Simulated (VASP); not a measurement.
# Cu2Te in VASP: how settings move the PBEsol single point

Aim: see what changed inputs do to the PBEsol single point of Cu2Te in the antifluorite structure. This is a trial cell built on a prototype, not taken from a measured structure, and it needn't be the compound's ground state.

Program: VASP 6.6.1. PAW datasets, plane waves. The structure was generated, not taken from experiment, and needn't be the ground state; spin polarisation is off.

### 1 The structure to begin with

The cell comes from an earlier relaxation with r2SCAN in another program.

It is cubic, Fm-3m (No. 225); conventional cell a = 6.119 Å, 19.09 Å³ an atom. Near Te stand 8 Cu at 2.65 Å; near Cu stand 4 Te at 2.65 Å.

The structure in full:

```cif
data_structure
_symmetry_space_group_name_H-M 'P 1'
_symmetry_Int_Tables_number 1
_cell_length_a 4.3269
_cell_length_b 4.3269
_cell_length_c 4.3269
_cell_angle_alpha 60.000
_cell_angle_beta 60.000
_cell_angle_gamma 60.000
_cell_volume 57.28
loop_
_atom_site_label
_atom_site_type_symbol
_atom_site_fract_x
_atom_site_fract_y
_atom_site_fract_z
_atom_site_occupancy
Te1 Te 0.00000 0.00000 0.00000 1
Cu1 Cu 0.25000 0.25000 0.25000 1
Cu2 Cu 0.75000 0.75000 0.75000 1
```

### 2 The reference run

Contents of INCAR:

```
ENCUT = 520.000000
SIGMA = 0.020000
EDIFF = 1.00e-07
GGA = PS
PREC = Accurate
IBRION = -1
ISIF = 2
ISMEAR = -1
NBANDS = 21
NELM = 120
NSW = 0
LASPH = .TRUE.
LCHARG = .TRUE.
LELF = .TRUE.
LWAVE = .FALSE.
LREAL = .FALSE.
```

Contents of KPOINTS:

```
KPOINTS created by Atomic Simulation Environment
0
Gamma
8 8 8
0 0 0
```

Contents of POSCAR:

```
Te Cu
 1.0000000000000000
    -0.0000000000000000    3.0595730700638626    3.0595730700638626
     3.0595730700638626    0.0000000000000000    3.0595730700638626
     3.0595730700638626    3.0595730700638626   -0.0000000000000000
 Te  Cu
   1   2
Cartesian
  0.0000000000000000 -0.0000000000000000  0.0000000000000000
  1.5297865350319313  1.5297865350319313  1.5297865350319313
  4.5893596050957948  4.5893596050957948  4.5893596050957948
```

A file KPOINTS_OPT adds named points for the levels; it doesn't enter the self-consistent loop.

Potentials: the recommended PBE PAW datasets, 28 valence electrons.

Run with:

```sh
$ mpirun -np 1 vasp_std
```

The closing lines of the self-consistent loop in OSZICAR:

```text
DAV:  12    -0.117232525861E+02    0.23019E-04   -0.17833E-04  1931   0.271E-01    0.200E-02
DAV:  13    -0.117232511979E+02    0.13882E-05   -0.98994E-06  2019   0.514E-02    0.230E-03
DAV:  14    -0.117232512434E+02   -0.45421E-07   -0.94040E-07  1831   0.113E-02
   1 F= -.11723251E+02 E0= -.11723092E+02  d E =-.319057E-03
```

Wall time 36 s (1 MPI rank of Intel Xeon Platinum 8488C, shared host); peak memory 0.2 GiB.

It gives: energy (σ→0) -11.7231 eV, pressure -2.40 GPa, gap on the mesh -0.08 eV.

### 3 Variant 1

Contents of INCAR:

```
ENCUT = 520.000000
SIGMA = 0.020000
EDIFF = 1.00e-07
GGA = PS
IBRION = -1
ISIF = 2
ISMEAR = -1
NBANDS = 21
NSW = 0
LASPH = .TRUE.
LCHARG = .FALSE.
LWAVE = .FALSE.
LREAL = .FALSE.
BMIX = 2.0
PREC = Normal
ALGO = All
NELM = 93
```

KPOINTS is that of step 2.

POSCAR is that of step 2.

Run with:

```sh
$ mpirun -np 1 vasp_std
```

Printed to the terminal (iteration lines stand in OSZICAR), cut to the lines that bear on the results:

```text
POSCAR found type information on POSCAR TeCu
 POSCAR found :  2 types and       3 ions
 -----------------------------------------------------------------------------
|                                                                             |
|                                                                             |
|     You enforced a specific xc type in the INCAR file but a different       |
|     I HOPE YOU KNOW WHAT YOU ARE DOING!                                     |
|                                                                             |
 -----------------------------------------------------------------------------

 LDA part: xc-table for (Slater+PW92), standard interpolation
 POSCAR, INCAR and KPOINTS ok, starting setup
 FFT: planning ... GRIDC
 FFT: planning ... GRID_SOFT
 FFT: planning ... GRID
 WAVECAR not read
 entering main loop
 gam= 0.000 g(H,U,f)=  0.689E+02 0.280E+02 0.753E+00 ort(H,U,f) = 0.000E+00 0.000E+00 0.000E+00
 gam= 0.000 trial= 0.400  step=  0.1290 mean=  0.4000
 gam= 0.036 g(H,U,f)=  0.307E+01 0.429E+00 0.256E-01 ort(H,U,f) =-0.142E+02 0.305E+01 0.239E+00
 gam= 0.036 trial= 0.373  step=  0.3886 mean=  0.3729
 gam= 0.474 g(H,U,f)=  0.607E+00 0.100E+01 0.603E-01 ort(H,U,f) =-0.847E+00 0.767E+00 0.334E-01
 gam= 0.474 trial= 0.374  step=  0.3014 mean=  0.3745
[... 7 lines left out ...]
 gam= 0.402 trial= 0.373  step=  0.3421 mean=  0.3726
 gam= 0.217 g(H,U,f)=  0.127E-02 0.797E-04 0.187E-07 ort(H,U,f) = 0.419E-03-0.398E-03-0.363E-06
 gam= 0.217 trial= 0.370  step=  0.5073 mean=  0.3695
 gam= 0.307 g(H,U,f)=  0.365E-03 0.481E-04 0.112E-06 ort(H,U,f) =-0.272E-04 0.271E-04 0.192E-06
 gam= 0.307 trial= 0.383  step=  0.2920 mean=  0.3833
 gam= 0.203 g(H,U,f)=  0.794E-04 0.456E-05 0.872E-08 ort(H,U,f) = 0.161E-04-0.131E-04-0.475E-07
 gam= 0.203 trial= 0.374  step=  0.6403 mean=  0.3742
 gam= 0.406 g(H,U,f)=  0.311E-04 0.295E-05 0.853E-08 ort(H,U,f) = 0.725E-06 0.252E-06 0.136E-08
 gam= 0.406 trial= 0.401  step=  0.3542 mean=  0.4008
 gam= 0.375 g(H,U,f)=  0.114E-04 0.138E-05 0.111E-08 ort(H,U,f) = 0.259E-05-0.144E-05-0.315E-08
 gam= 0.375 trial= 0.396  step=  0.6224 mean=  0.3962
 gam= 0.370 g(H,U,f)=  0.454E-05 0.180E-06 0.670E-09 ort(H,U,f) = 0.643E-06-0.156E-06 0.112E-09
 gam= 0.370 trial= 0.419  step=  0.5125 mean=  0.4188
 gam= 0.661 g(H,U,f)=  0.274E-05 0.384E-06 0.802E-09 ort(H,U,f) = 0.801E-06-0.133E-06-0.772E-09
 gam= 0.661 trial= 0.428  step=  0.5112 mean=  0.4282
 gam= 0.275 g(H,U,f)=  0.817E-06 0.410E-07 0.188E-10 ort(H,U,f) = 0.440E-06-0.104E-06-0.467E-10
 gam= 0.275 trial= 0.436  step=  0.4605 mean=  0.4365
 gam= 0.000 g(H,U,f)=  0.333E-06 0.402E-07 0.145E-09 ort(H,U,f) = 0.247E-06-0.677E-08-0.160E-10
 gam= 0.000 trial= 0.439  step=  0.4197 mean=  0.4389
 gam= 0.930 g(H,U,f)=  0.312E-06 0.347E-07 0.338E-10 ort(H,U,f) =-0.211E-07-0.280E-07-0.683E-10
 gam= 0.930 trial= 0.437  step=  0.5343 mean=  0.4369
 final diagonalization occupied
```

OSZICAR:

```text
N       E                     dE             d eps       ncg     rms           ort
DAV:   1     0.176499676963E+03    0.17650E+03   -0.13062E+04   609   0.191E+03
DAV:   2    -0.231992218837E+01   -0.17882E+03   -0.17099E+03   609   0.304E+02
DAV:   3    -0.127147848598E+02   -0.10395E+02   -0.99892E+01   609   0.977E+01
DAV:   4    -0.129975079642E+02   -0.28272E+00   -0.28227E+00   609   0.144E+01
DAV:   5    -0.130070399994E+02   -0.95320E-02   -0.95317E-02   609   0.232E+00
SDA:   6    -0.531307859469E+01    0.76940E+01   -0.95317E-02   609   0.976E+02   0.000E+00
CGA:   7    -0.108223843813E+02   -0.55093E+01   -0.62964E+01   609   0.352E+01  -0.109E+02
CGA:   8    -0.114298896122E+02   -0.60751E+00   -0.60806E+00   609   0.167E+01  -0.469E-01
CGA:   9    -0.116710371594E+02   -0.24115E+00   -0.24849E+00   609   0.166E+00   0.520E-01
CGA:  10    -0.117001296616E+02   -0.29093E-01   -0.29063E-01   609   0.848E-01  -0.113E-02
CGA:  11    -0.117185424928E+02   -0.18413E-01   -0.18274E-01   609   0.154E-01   0.266E-02
CGA:  12    -0.117215917904E+02   -0.30493E-02   -0.30494E-02   609   0.620E-02  -0.912E-05
CGA:  13    -0.117226514639E+02   -0.10597E-02   -0.10601E-02   609   0.135E-02   0.210E-04
CGA:  14    -0.117229942996E+02   -0.34284E-03   -0.34283E-03   609   0.413E-03   0.143E-06
CGA:  15    -0.117230544954E+02   -0.60196E-04   -0.60332E-04   609   0.839E-04   0.297E-05
CGA:  16    -0.117230816925E+02   -0.27197E-04   -0.27066E-04   609   0.341E-04   0.978E-06
CGA:  17    -0.117230877730E+02   -0.60805E-05   -0.61076E-05   609   0.128E-04   0.115E-05
CGA:  18    -0.117230919357E+02   -0.41627E-05   -0.41079E-05   609   0.472E-05   0.487E-06
CGA:  19    -0.117230932219E+02   -0.12862E-05   -0.12562E-05   609   0.312E-05   0.668E-06
CGA:  20    -0.117230941464E+02   -0.92443E-06   -0.91072E-06   609   0.858E-06   0.335E-06
SDA:  21    -0.117230943672E+02   -0.22083E-06   -0.21874E-06   609   0.373E-06   0.241E-06
CGA:  22    -0.117230944448E+02   -0.77634E-07   -0.78242E-07   609   0.347E-06  -0.492E-07
   1 F= -.11723094E+02 E0= -.11722935E+02  d E =-.319032E-03
```

Parts of OUTCAR:

```text
k-points           NKPTS =     29   k-points in BZ     NKDIM =     29   number of bands    NBANDS=     21

   NELECT =      28.0000    total number of electrons

   dimension x,y,z NGX =    24 NGY =   24 NGZ =   24
   dimension x,y,z NGXF=    48 NGYF=   48 NGZF=   48

  energy-cutoff  :      520.00
  volume of cell :       57.28
      direct lattice vectors                 reciprocal lattice vectors
     0.000000000  3.059573070  3.059573070    -0.163421493  0.163421493  0.163421493
     3.059573070  0.000000000  3.059573070     0.163421493 -0.163421493  0.163421493
     3.059573070  3.059573070  0.000000000     0.163421493  0.163421493 -0.163421493

 k-points in reciprocal lattice and weights: KPOINTS created by Atomic Simulation Env
   0.00000000  0.00000000  0.00000000       0.002
   0.12500000  0.00000000  0.00000000       0.016
   0.25000000  0.00000000  0.00000000       0.016
   0.37500000  0.00000000  0.00000000       0.016
   0.50000000  0.00000000  0.00000000       0.008
   0.12500000  0.12500000  0.00000000       0.012
   0.25000000  0.12500000  0.00000000       0.047
   0.37500000  0.12500000  0.00000000       0.047
[... 21 more k-points ...]

 E-fermi :   7.3017

 k-point     1 :       0.0000    0.0000    0.0000
  band No.  band energies     occupation
      1      -6.4071      2.00000
      2       2.2922      2.00000
      3       2.2922      2.00000
      4       2.2922      2.00000
      5       3.5314      2.00000
      6       3.5314      2.00000
      7       4.4600      2.00000
      8       4.4600      2.00000
      9       4.4600      2.00000
     10       4.7824      2.00000
     11       4.7824      2.00000
     12       7.1316      1.99959
     13       7.3858      0.02914
     14       7.3858      0.02913
     15       7.3858      0.02913
     16       9.5306      0.00000
     17       9.5306      0.00000
     18       9.5306      0.00000
     19      11.6034      0.00000
     20      14.9336      0.00000
     21      14.9336      0.00000

 k-point     2 :       0.1250    0.0000    0.0000
  band No.  band energies     occupation
      1      -6.2928      2.00000
      2       2.0267      2.00000
      3       2.3163      2.00000
      4       2.3163      2.00000
      5       3.5658      2.00000
      6       3.5658      2.00000
      7       4.4055      2.00000
      8       4.4279      2.00000
      9       4.4279      2.00000
     10       4.7127      2.00000
     11       4.7127      2.00000
     12       6.0627      2.00000
     13       7.1426      1.99929
     14       7.1426      1.99929
     15       7.8369      0.00000
     16       9.7463      0.00000
     17       9.9315      0.00000
     18       9.9316      0.00000
     19      12.6591      0.00000
     20      14.1289      0.00000
     21      14.1294      0.00000

[... the tables of k-points 3 to 29 left out ...]

  Total       -0.8327288     -0.8327288     -0.8327288     -0.0000000      0.0000000      0.0000000
  in kB      -23.2917262    -23.2917262    -23.2917262     -0.0000000      0.0000000      0.0000000
  external PRESSURE =     -23.2917262 kB  Pullay stress =       0.0000000 kB

 POSITION                                       TOTAL-FORCE (eV/Angst)
 -----------------------------------------------------------------------------------
      0.00000      0.00000      0.00000        -0.000000     -0.000000     -0.000000
      1.52979      1.52979      1.52979         0.000000      0.000000      0.000000
      4.58936      4.58936      4.58936        -0.000000     -0.000000     -0.000000
 -----------------------------------------------------------------------------------
    total drift:                                0.000000      0.000000      0.000000

  FREE ENERGIE OF THE ION-ELECTRON SYSTEM (eV)
  ---------------------------------------------------
  free  energy   TOTEN  =       -11.7230944448 eV

  energy  without entropy=      -11.7227754125  energy(sigma->0) =      -11.72293493
```

Wall time 27 s (1 MPI rank of Intel Xeon Platinum 8488C, shared host); peak memory 0.18 GiB.

Changed: BMIX = 2, PREC = Normal, ALGO = All, NELM = 93. VASP runs to the end. Against the reference the energy moves by +0.1 meV/atom.

### 4 Variant 2

Contents of INCAR:

```
EDIFF = 1.00e-07
GGA = PS
PREC = Accurate
IBRION = -1
ISIF = 2
NBANDS = 21
NSW = 0
LASPH = .TRUE.
LCHARG = .FALSE.
LWAVE = .FALSE.
LREAL = .FALSE.
IVDW = 11
ISMEAR = -5
SIGMA = 0.1
ENCUT = 700
NELM = 90
```

KPOINTS is that of step 2.

POSCAR is that of step 2.

Run with:

```sh
$ mpirun -np 1 vasp_std
```

Standard output, without the iteration lines:

```text
POSCAR found type information on POSCAR TeCu
 POSCAR found :  2 types and       3 ions
 -----------------------------------------------------------------------------
|                                                                             |
|                                                                             |
|     You enforced a specific xc type in the INCAR file but a different       |
|     I HOPE YOU KNOW WHAT YOU ARE DOING!                                     |
|                                                                             |
 -----------------------------------------------------------------------------

 LDA part: xc-table for (Slater+PW92), standard interpolation
 POSCAR, INCAR and KPOINTS ok, starting setup
 FFT: planning ... GRIDC
 FFT: planning ... GRID_SOFT
 FFT: planning ... GRID
 WAVECAR not read
 entering main loop
 -----------------------------------------------------------------------------
|                                                                             |
|           W    W    AA    RRRRR   N    N  II  N    N   GGGG   !!!           |
|           W    W   A  A   R    R  NN   N  II  NN   N  G    G  !!!           |
|           W    W  A    A  R    R  N N  N  II  N N  N  G       !!!           |
|           W WW W  AAAAAA  RRRRR   N  N N  II  N  N N  G  GGG   !            |
|           WW  WW  A    A  R   R   N   NN  II  N   NN  G    G                |
|           W    W  A    A  R    R  N    N  II  N    N   GGGG   !!!           |
|                                                                             |
|     Tetrahedron method does not include variations of the Fermi             |
|     occupations, so forces and stress will be inaccurate. We suggest        |
|     using a different smearing scheme ISMEAR = 1 or 2 for metals in         |
|     relaxations.                                                            |
|                                                                             |
 -----------------------------------------------------------------------------
```

OSZICAR:

```text
N       E                     dE             d eps       ncg     rms          rms(c)
DAV:   1     0.201329214554E+03    0.20133E+03   -0.14698E+04  1226   0.219E+03
DAV:   2     0.128952643125E+01   -0.20004E+03   -0.19147E+03  1218   0.346E+02
DAV:   3    -0.125589345246E+02   -0.13848E+02   -0.13393E+02  1464   0.115E+02
DAV:   4    -0.129892472893E+02   -0.43031E+00   -0.42917E+00  1698   0.182E+01
DAV:   5    -0.130022815049E+02   -0.13034E-01   -0.13061E-01  1621   0.274E+00    0.124E+01
DAV:   6    -0.129142176627E+02    0.88064E-01   -0.20957E+01  1435   0.105E+02    0.780E+00
DAV:   7    -0.117275922106E+02    0.11866E+01   -0.47103E+00  1406   0.590E+01    0.256E+00
DAV:   8    -0.117367377477E+02   -0.91455E-02   -0.30556E-01  1899   0.928E+00    0.115E+00
DAV:   9    -0.117225415126E+02    0.14196E-01   -0.50641E-02  1588   0.535E+00    0.312E-01
DAV:  10    -0.117230088555E+02   -0.46734E-03   -0.23428E-03  1918   0.934E-01    0.230E-01
DAV:  11    -0.117226162292E+02    0.39263E-03   -0.24805E-03  1449   0.127E+00    0.441E-02
DAV:  12    -0.117226063700E+02    0.98592E-05   -0.20634E-04  1931   0.297E-01    0.243E-02
DAV:  13    -0.117226056995E+02    0.67051E-06   -0.11662E-05  2021   0.590E-02    0.348E-03
DAV:  14    -0.117226070730E+02   -0.13735E-05   -0.14903E-06  1877   0.167E-02    0.497E-03
DAV:  15    -0.117226068929E+02    0.18010E-06   -0.12111E-07   964   0.932E-03    0.241E-03
DAV:  16    -0.117226068433E+02    0.49635E-07   -0.74455E-08   754   0.470E-03
   1 F= -.12598036E+02 E0= -.12598036E+02  d E =0.000000E+00
```

OUTCAR, selected sections:

```text
k-points           NKPTS =     29   k-points in BZ     NKDIM =     29   number of bands    NBANDS=     21

   NELECT =      28.0000    total number of electrons

   dimension x,y,z NGX =    40 NGY =   40 NGZ =   40
   dimension x,y,z NGXF=    80 NGYF=   80 NGZF=   80

  energy-cutoff  :      700.00
  volume of cell :       57.28
      direct lattice vectors                 reciprocal lattice vectors
     0.000000000  3.059573070  3.059573070    -0.163421493  0.163421493  0.163421493
     3.059573070  0.000000000  3.059573070     0.163421493 -0.163421493  0.163421493
     3.059573070  3.059573070  0.000000000     0.163421493  0.163421493 -0.163421493

 k-points in reciprocal lattice and weights: KPOINTS created by Atomic Simulation Env
   0.00000000  0.00000000  0.00000000       0.002
   0.12500000  0.00000000  0.00000000       0.016
   0.25000000  0.00000000  0.00000000       0.016
   0.37500000  0.00000000  0.00000000       0.016
   0.50000000  0.00000000  0.00000000       0.008
   0.12500000  0.12500000  0.00000000       0.012
   0.25000000  0.12500000  0.00000000       0.047
   0.37500000  0.12500000  0.00000000       0.047
[... 21 more k-points ...]

 E-fermi :   7.3493

 k-point     1 :       0.0000    0.0000    0.0000
  band No.  band energies     occupation
      1      -6.4055      2.00000
      2       2.2939      2.00000
      3       2.2939      2.00000
      4       2.2939      2.00000
      5       3.5333      2.00000
      6       3.5333      2.00000
      7       4.4624      2.00000
      8       4.4624      2.00000
      9       4.4624      2.00000
     10       4.7847      2.00000
     11       4.7847      2.00000
     12       7.1323      2.00000
     13       7.3881      1.96331
     14       7.3881      1.96331
     15       7.3881      0.00000
     16       9.5309      0.00000
     17       9.5309      0.00000
     18       9.5309      0.00000
     19      11.6036      0.00000
     20      14.9335      0.00000
     21      14.9335      0.00000

 k-point     2 :       0.1250    0.0000    0.0000
  band No.  band energies     occupation
      1      -6.2911      2.00000
      2       2.0282      2.00000
      3       2.3180      2.00000
      4       2.3180      2.00000
      5       3.5677      2.00000
      6       3.5677      2.00000
      7       4.4079      2.00000
      8       4.4303      2.00000
      9       4.4303      2.00000
     10       4.7151      2.00000
     11       4.7151      2.00000
     12       6.0645      2.00000
     13       7.1447      1.99881
     14       7.1447      1.99881
     15       7.8376      0.00000
     16       9.7472      0.00000
     17       9.9319      0.00000
     18       9.9319      0.00000
     19      12.6594      0.00000
     20      14.1292      0.00000
     21      14.1292      0.00000

[... the tables of k-points 3 to 29 left out ...]

  Total      -1.78184    -1.78184    -1.78184    -0.00000    -0.00000    -0.00000
  in kB     -49.83884   -49.83884   -49.83884    -0.00000    -0.00000    -0.00000
  external pressure =      -49.84 kB  Pullay stress =        0.00 kB

 POSITION                                       TOTAL-FORCE (eV/Angst)
 -----------------------------------------------------------------------------------
      0.00000      0.00000      0.00000        -0.000000     -0.000000     -0.000000
      1.52979      1.52979      1.52979        -0.000000     -0.000000     -0.000000
      4.58936      4.58936      4.58936         0.000000      0.000000      0.000000
 -----------------------------------------------------------------------------------
    total drift:                                0.000000     -0.000000      0.000000

  FREE ENERGIE OF THE ION-ELECTRON SYSTEM (eV)
  ---------------------------------------------------
  free  energy   TOTEN  =       -12.5980363330 eV

  energy  without entropy=      -12.5980363330  energy(sigma->0) =      -12.59803633
```

It took 91 s on 1 MPI rank of Intel Xeon Platinum 8488C, shared host; peak memory 0.24 GiB.

Changed: IVDW = 11, ISMEAR = -5, SIGMA = 0.1, ENCUT = 700, NELM = 90. VASP runs to the end. Its total energy is on another scale than the reference's; the pressure goes from -2.4 to -5.0 GPa. The dispersion term adds attraction between the atoms and leaves the bands as they are.

### 5 Side by side

| run | changed | ending | energy change (meV/atom) | pressure (GPa) | gap on the mesh (eV; negative: overlap) | electronic steps | time | usable |
| --- | --- | --- | --- | --- | --- | --- | --- | --- |
| ref. | – | converged | 0 | -2.4 | -0.08 | 14 | 36 s | yes |
| 1 | BMIX = 2, PREC = Normal, ALGO = All, NELM = 93 | converged | 0.1 | -2.3 | -0.08 | 22 | 27 s | yes |
| 2 | IVDW = 11, ISMEAR = -5, SIGMA = 0.1, ENCUT = 700, NELM = 90 | converged | – | -5.0 | -0.08 | 16 | 91 s | yes |

Of 2 altered inputs, 2 gave usable results. «BMIX = 2, PREC = Normal, ALGO = All, NELM = 93» moves the energy by 0.1 meV/atom.
